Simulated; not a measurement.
Theory: DFT PBE, scalar-relativistic, plane waves, PAW. All cells share a 420 eV cutoff and Γ-centred k meshes spaced at most about 0.3 Å⁻¹ (about 0.25 or finer for metals, 2π included). Collinear spin in cells that started with moments and kept them past the coarse steps, no spin elsewhere.

All energies are static (0 K, no zero-point motion). All come from trial cells, and lower structures may exist.

Task: These unrelaxed guesses for ZrMoS3 are each relaxed within their symmetry. Order them by the energy at which they end, lowest first.
A.

Space group Cmmm (No. 65). a = 6.218 Å, b = 6.293 Å, c = 4.430 Å, α = 90.00°, β = 90.00°, γ = 90.00°
```json
{"atom": "Zr", "site": "2b", "symmetry": "mmm", "x": "0.5000", "y": "0.0000", "z": "0.0000"}
{"atom": "Mo", "site": "2d", "symmetry": "mmm", "x": "0.0000", "y": "0.0000", "z": "0.5000"}
{"atom": "S", "site": "2a", "symmetry": "mmm", "x": "0.0000", "y": "0.0000", "z": "0.0000"}
{"atom": "S", "site": "4f", "symmetry": "..2/m", "x": "0.2500", "y": "0.2500", "z": "0.5000"}
```

B.

Space group Pm-3m (No. 221). a = 4.903 Å, b = 4.903 Å, c = 4.903 Å, α = 90.00°, β = 90.00°, γ = 90.00°
| atom | site | symmetry | x | y | z |
| --- | --- | --- | --- | --- | --- |
| Zr | 1b | m-3m | 0.5000 | 0.5000 | 0.5000 |
| Mo | 1a | m-3m | 0.0000 | 0.0000 | 0.0000 |
| S | 3c | 4/mm.m | 0.0000 | 0.5000 | 0.5000 |

C.

Space group P4/mmm (No. 123). a = 4.444 Å, b = 4.444 Å, c = 4.994 Å, α = 90.00°, β = 90.00°, γ = 90.00°
| atom | site | symmetry | x | y | z |
| --- | --- | --- | --- | --- | --- |
| Zr | 1d | 4/mmm | 0.5000 | 0.5000 | 0.5000 |
| Mo | 1a | 4/mmm | 0.0000 | 0.0000 | 0.0000 |
| S | 1b | 4/mmm | 0.0000 | 0.0000 | 0.5000 |
| S | 2f | mmm. | 0.0000 | 0.5000 | 0.0000 |

Result: A (ends in Cmmm, 0 meV/atom), C (ends in Pm-3m, cubic perovskite type, 50 meV/atom), B (ends in Pm-3m, cubic perovskite type, 167 meV/atom).

The magnetic state reached may not be the lowest. Cells relaxed within their symmetry can be saddle points. Some types were kept out of the candidates beforehand, so the set may lack a known form.

Time and hardware: 3 of the runs behind this (PBE cell relaxation; inputs of 5 atoms) took 79 s to 2.7 min of wall time each, on one thread of Arm Neoverse V1. Launch command: `dft run input.yaml --threads 1 --pin off --max-ram 2560MiB --backend cpu --events-out ev --progress --plain --runs-dir out`. The hosts were shared, and the program was a development build.
